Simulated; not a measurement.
Method: DFT PBE, scalar-relativistic, plane waves, PAW. All cells share a 420 eV cutoff and Γ-centred k meshes spaced about 0.3 Å⁻¹ or finer (0.25 for metals, 2π included). No spin polarisation.

All energies are static (0 K, no zero-point motion).

Two forms of Si2Sb5Se were relaxed alike.

A.

```
Si Sb Se
1.0
     5.84828    0.00000    0.00000
     0.00000    5.84828    0.00000
     0.00000    0.00000    6.21915
Si Sb Se
2 5 1
Direct
  0.50000 0.00000 0.47141
  0.00000 0.50000 0.47141
  0.50000 0.50000 0.95741
  0.50000 0.50000 0.49750
  0.50000 0.00000 0.04134
  0.00000 0.50000 0.04134
  0.00000 0.00000 0.50935
  0.00000 0.00000 0.96025
```

B.

```
Si Sb Se
1.0
    -4.20109    4.20109    3.09608
     4.20109   -4.20109    3.09608
     4.20109    4.20109   -3.09608
Si Sb Se
2 5 1
Direct
  0.25000 0.75000 0.50000
  0.75000 0.25000 0.50000
  0.17876 0.68442 0.86317
  0.68442 0.82124 0.50566
  0.31558 0.17876 0.49434
  0.82124 0.31558 0.13683
  0.50000 0.50000 0.00000
  0.00000 0.00000 0.00000
```

Question: Which form is favoured at zero pressure, and by what margin per atom?

Answer: B is lower, by 21 meV/atom. A has space group P4mm (No. 99), 26.6 Å³/atom and no gap on its mesh; B has space group I4/m (No. 87), 27.3 Å³/atom and no gap. Counting Sb or Si atoms around Se (for each partner element, those within 1.25 times its shortest distance or 1.15 times the sum of covalent radii, where it is the nearest in units of that sum or under 1.3; a plus sign parts groups by distance over the sum of covalent radii), A has Se 5+1 and B has Se 6. A holds Sb–Sb nets (shortest 2.86 Å); in B the shortest Sb–Sb distance is 3.11 Å, near bonding range too. Even the lower one lies +0.16 eV/atom against the reference forms of the elements (uncorrected), so neither is stable at this level. In A, Si has 1 Sb at 2.67 Å and 4 Sb at 2.93 Å; Sb on a site of symmetry 4mm is surrounded by 5 Sb at 2.86–2.97 Å and 1 Sb at 3.36 Å; Se has 5 Sb at 2.80–2.97 Å and 1 Sb at 3.41 Å; 3 more sites not described. In B, around Si lie 4 Sb at 2.66 Å and 2 Si at 3.10 Å; around Sb on a site of symmetry m lie 2 Si at 2.66 Å, 1 Se at 3.05 Å, 1 Sb at 3.11 Å and 2 Sb at 3.50 Å; around Se lie 6 Sb at 3.05–3.10 Å; 1 more site not described. Both come from trial cells of a structure search, whose lowest cell (P3m1, 31.1 Å³/atom) lies 71 meV/atom below the lower of the two.

The k mesh leaves some 4 meV/atom of noise in the energy of each metallic cell. Spin–orbit coupling, which can matter for Sb, is left out. Cells relaxed within their symmetry can be saddle points. Some structure types and database cells were kept out of the candidates from the start, so a known form may be missing.

Cost: 3 of the runs behind this (PBE cell relaxation; inputs of 8 atoms) took 2.3 to 5 min of wall time each, on one thread of Intel Xeon Platinum 8488C (Sapphire Rapids). Launch command: `dft run input.yaml --threads 1 --pin off --max-ram 2560MiB --backend cpu --events-out ev --progress --plain --runs-dir out`. The hosts were shared, and the program was a development build.
